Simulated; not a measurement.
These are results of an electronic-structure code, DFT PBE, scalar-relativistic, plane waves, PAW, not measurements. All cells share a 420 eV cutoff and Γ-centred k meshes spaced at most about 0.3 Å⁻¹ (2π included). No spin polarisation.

Temperature and zero-point effects are left out.

Compare these two cells of Si3GeO8, each relaxed at this level.

A.

```
CELL_PARAMETERS angstrom
5.01568 0.00000 0.00000
0.00000 5.01568 0.00000
0.00000 0.00000 7.47366
ATOMIC_POSITIONS crystal
Si 0.00000 0.00000 0.50000
Si 0.50000 0.00000 0.74230
Si 0.00000 0.50000 0.25771
Ge 0.50000 0.50000 0.00000
O 0.74913 0.89618 0.62046
O 0.24106 0.38038 0.13490
O 0.61962 0.24106 0.86510
O 0.10382 0.74913 0.37954
O 0.38038 0.75894 0.86510
O 0.89618 0.25087 0.37954
O 0.25087 0.10382 0.62046
O 0.75894 0.61962 0.13490
```

B.

```
CELL_PARAMETERS angstrom
5.36095 0.00000 0.00000
0.00000 5.36095 0.00000
0.00000 0.00000 7.61755
ATOMIC_POSITIONS crystal
Si 0.00000 0.00000 0.00000
Si 0.50000 0.00000 0.23953
Si 0.00000 0.50000 0.76047
Ge 0.50000 0.50000 0.50000
O 0.74946 0.00000 0.11922
O 0.24325 0.50000 0.63636
O 0.50000 0.24325 0.36364
O 0.00000 0.74946 0.88078
O 0.50000 0.75675 0.36364
O 0.00000 0.25054 0.88078
O 0.25054 0.00000 0.11922
O 0.75675 0.50000 0.63636
```

Task: Which form is favoured at zero pressure, and by what margin per atom?

Result: A is lower, by 41 meV/atom. A has space group P-4 (No. 81), 15.7 Å³/atom and a gap of 5.03 eV on its mesh; B has space group P-4m2 (No. 115), 18.2 Å³/atom and a gap of 4.61 eV. The denser one is the lower, and pressure would at first widen the difference. In A, around Si on a site of symmetry -4 lie 4 O at 1.63 Å; Ge is surrounded by 4 O at 1.75 Å; O on its first site is surrounded by 2 Si at 1.63 Å; 2 more sites not described. In B, Si on a site of symmetry -4m2 has 4 O at 1.62 Å; Ge is surrounded by 4 O at 1.72 Å; around O on its first site lie 2 Si at 1.62 Å; 2 more sites not described. Origin: A, invented, then shaken at random and relaxed again; B, invented. Shaken at random and relaxed again, B falls into A, 41 meV/atom lower, so it is a saddle point or a shallow minimum. Checks on A: no imaginary mode at Γ (other wave vectors untested).

Kohn–Sham gaps at this level usually fall short of measured ones. Cells without such a test can be saddle points.
